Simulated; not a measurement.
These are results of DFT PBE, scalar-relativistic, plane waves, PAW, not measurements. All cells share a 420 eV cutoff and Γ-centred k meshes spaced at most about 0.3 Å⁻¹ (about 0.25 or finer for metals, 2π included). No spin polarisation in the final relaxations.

Each of these unrelaxed guesses is relaxed in cell and atoms within its symmetry. A guess keeps its type if space group and coordination stay and the shape of the cell changes little (axis ratios within about 15 %, angles within 6°); the volume may change.

1. Zr3F2

Space group R32:H (No. 155). a = 5.645 Å, b = 5.645 Å, c = 7.011 Å, α = 90.00°, β = 90.00°, γ = 120.00°
| atom | site | symmetry | x | y | z |
| --- | --- | --- | --- | --- | --- |
| Zr | 9e | .2 | 0.3333 | 0.4116 | 0.1667 |
| F | 6c | 3. | 0.3333 | 0.6667 | 0.9188 |

2. Be2Zn3Se5

Space group I-4m2 (No. 119). a = 3.837 Å, b = 3.837 Å, c = 27.133 Å, α = 90.00°, β = 90.00°, γ = 90.00°
```json
{"atom": "Be", "site": "4e", "symmetry": "2mm.", "x": "0.5000", "y": "0.5000", "z": "0.1000"}
{"atom": "Zn", "site": "2a", "symmetry": "-4m2", "x": "0.0000", "y": "0.0000", "z": "0.0000"}
{"atom": "Zn", "site": "4e", "symmetry": "2mm.", "x": "0.0000", "y": "0.0000", "z": "0.2000"}
{"atom": "Se", "site": "4f", "symmetry": "2mm.", "x": "0.0000", "y": "0.5000", "z": "0.0500"}
{"atom": "Se", "site": "4f", "symmetry": "2mm.", "x": "0.5000", "y": "0.0000", "z": "0.1500"}
{"atom": "Se", "site": "2c", "symmetry": "-4m2", "x": "0.0000", "y": "0.5000", "z": "0.2500"}
```

**Question.** Which guesses survive the relaxation?

**Answer.** Guess 2 keeps its type.

| guess | kept | start group | end group | V start (Å³/atom) | V end | b/a and c/a, end over start | nearest neighbours start | nearest neighbours end |
| --- | --- | --- | --- | --- | --- | --- | --- | --- |
| 1 | no | R32 | R32 | 12.9 | 17.1 | 1.00, 1.40 | F 6, Zr 8 | F 6, Zr 4 |
| 2 | yes | I-4m2 | I-4m2 | 20.0 | 20.9 | 1.00, 1.02 | Be 4, Se 4, Zn 4 | Be 4, Se 4, Zn 4 |

Neighbours count within 15 % of an atom's shortest distance; end groups are read at 0.02 Å (0.05 Å in metals).

Cells relaxed within their symmetry can be saddle points.

Timing: of two of the runs behind this (PBE cell relaxation; inputs of 5 to 10 atoms), the shorter took 4.3 min of wall time and the longer 7.8 min, on 1 to 4 threads of Intel Xeon Platinum 8259CL (Skylake/Cascade Lake) or Intel Xeon at 2.5 GHz (Skylake/Cascade Lake). Launch command of the longer: `dft run input.yaml --threads 4 --pin off --max-ram 8192MiB --backend cpu --events-out ev --progress --plain --runs-dir out`. The hosts were shared, and the program was a development build.
